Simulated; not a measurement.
input.yaml

```yaml
crystal:
  lattice:
    - [-2.8840810378, 2.8840810378, 2.8840810378]
    - [2.8840810378, -2.8840810378, 2.8840810378]
    - [2.8840810378, 2.8840810378, -2.8840810378]
  atoms:
    - { symbol: Cs, position: [0.0, 0.0, 0.0] }
hamiltonian:
  xc: lda
  pseudopotentials:
    kind: paw
    paw:
      Cs: "pseudopotentials/Cs.paw"
basis:
  ecutwfc: 420
  fft_grid_basis: typed
kpoints:
  mp_grid: { grid: [8, 8, 8], shift: [0, 0, 0] }
magnetization:
  spin_polarized: false
scf:
  occupations: { method: methfessel_paxton, width: 0.2 }
  lower_state_search: "off"
output:
  stress: true
```

and its output:

```
Warning: the record states the generating functional pbe (its physics header spells it `PBE`), which answers neither for hamiltonian.xc's functional nor for the lda family's — results may be inconsistent (PPs are generated against a specific XC)
Engine: dft, aarch64-unknown-linux-gnu
Pseudopotentials: kind: paw
Pseudopotential: Cs, paw, valence charge 9, recommended cutoff 420 eV (normal) 
Functional definition: SPW92
  exchange = slater_x
  correlation = pw_c
Crystal: 1 atoms, lattice volume = 95.958 Å³
Basis set: ecut = 420 eV, 1865 PW (Γ)
Bands: 9, of which v1, the nominal top of the filled ones, is band 5 counted from 1 (4 counted from 0)
Symmetry: 48 space group operations
Space group: Im-3m (ITA 229), of the structure as read, at distance tolerance 4.6e-5 Å
k-points: 29 of 512
Non-local potential: Cs, projectors of the file, l = 0: 3, l = 1: 2, l = 2: 2, l = 3: 2
PAW form: soft (Blöchl's): semilocal exchange-correlation on the pseudo side does not see the compensation charge
PAW frozen core: Cs, regenerated for the run's functional, and the local potential with it (the file was generated under x = pbe(κ = 0.804, μ = 0.2195149727645171), c = pbe(β = 0.06672455060314922))
PAW one-centre angular grid: Cs, 194 points (default); XC on 64 Gauss nodes
Initial density: superposition of atomic densities (neutral atoms: chi_scale 0, normalization atom), corrected by the library's trained network
Initial wavefunctions: pseudopotential atomic-orbital guess
Functional: x = slater, c = lda
SCF iter   1: F=—  HF=-5504.864386 eV  |F-HF|=—  |Δ(HF+E_count)|=         —  Δρ=2.14e-3  dr2=2.78e-3  ethr=1.77e-3  ⟨swp⟩=5.2  Hψ=1953  notcnv=0
SCF iter   2: F=—  HF=-5504.863612 eV  |F-HF|=—  |Δ(HF+E_count)|=   7.74e-4  S|Δr|=    0.00e0  Δρ=1.14e-3  dr2=8.10e-4  ethr=3.09e-5  ⟨swp⟩=2.8  Hψ=621  notcnv=0
SCF iter   3: F=—  HF=-5504.863588 eV  |F-HF|=—  |Δ(HF+E_count)|=   2.40e-5  S|Δr|=    0.00e0  Δρ=1.67e-4  dr2=3.55e-5  ethr=9.00e-6  ⟨swp⟩=2.3  Hψ=381  notcnv=0
SCF iter   4: F=—  HF=-5504.863617 eV  |F-HF|=—  |Δ(HF+E_count)|=   2.95e-5  S|Δr|=    0.00e0  Δρ=5.02e-5  dr2=4.43e-6  ethr=3.95e-7  ⟨swp⟩=1.6  Hψ=278  notcnv=0
SCF iter   5: F=—  HF=-5504.863620 eV  |F-HF|=—  |Δ(HF+E_count)|=   2.67e-6  S|Δr|=    0.00e0  Δρ=1.87e-5  dr2=6.27e-7  ethr=4.92e-8  ⟨swp⟩=1.6  Hψ=277  notcnv=0
SCF iter   6: F=-5504.863620 eV  HF=-5504.863620 eV  |F-HF|=2.56e-9  |Δ(HF+E_count)|=   2.23e-8  S|Δr|=    0.00e0  Δρ=2.64e-6  dr2=1.29e-8  ethr=1.11e-9  ⟨swp⟩=4.4  Hψ=788  notcnv=0
SCF 1 converged in 6 iterations: F = -5504.863620 eV  dr2 = 1.29e-8
SCF converged after 6 iterations
Stability not checked: this state was not tested for a lower state beside it, because cold or Methfessel-Paxton smearing, or corrected tetrahedra, fill the levels in a way that the test cannot read (fill_not_monotonic; see scf.lower_state_search)
Free energy (F): -5504.863620 eV
Harris-Foulkes:  -5504.863620 eV  (|F-HF|=2.56e-9)
Internal energy: -5504.858551 eV  (E = F + TS)
E sigma→0 (E₀):  -5504.862353 eV
Entropy (-TS):   -0.005069 eV (-5.069 meV/atom)
Fermi energy:    2.826991 eV
--- Per-component energies (eV) ---
  E_band       = -85.977492
  E_kinetic    = 141.265015
  E_local      = -361.702881  (includes V_loc(G=0)·N_el)
  E_nonlocal   = 32.777907
  E_hartree    = 124.926050
  E_xc         = -171.435312
  E_vxc        = -124.819750  (∫ρ·V_xc dr)
  E_paw        = -4903.017953  (= ΣΔE_a)
  E_vpaw       = -23.347769  (= ΣTr[D̂ρ^β])
  E_aug_tail   = -0.000001  (compensation charges beyond the density's cutoff)
  E_ewald      = -367.941931
  E_core_change = 0.270556  (= ΣΔE_core)
  E_smearing   = -0.005069  (= −TS)
  E_closure    = -0.000000  (closes the sum)
  Σ components = -5504.863620   (vs F -5504.863620, Δ=0.00e0)
--- Stress (GPa, compression-positive) ---
       -0.008405       0.000000       0.000000
       -0.000000      -0.008405       0.000000
        0.000000      -0.000000      -0.008405
  P = ⅓ Tr σ = -0.0084 GPa (-0.084 kbar)
```

Command:

```sh
dft run input.yaml --threads 2 --pin off --max-ram 5120MiB --backend cpu --events-out ev --progress --plain --runs-dir out
```

On 2 threads of Arm Neoverse V2 (shared host) this took about 0.71 s of wall time and 1.2 s of CPU time, with 0.32 GiB at the peak.
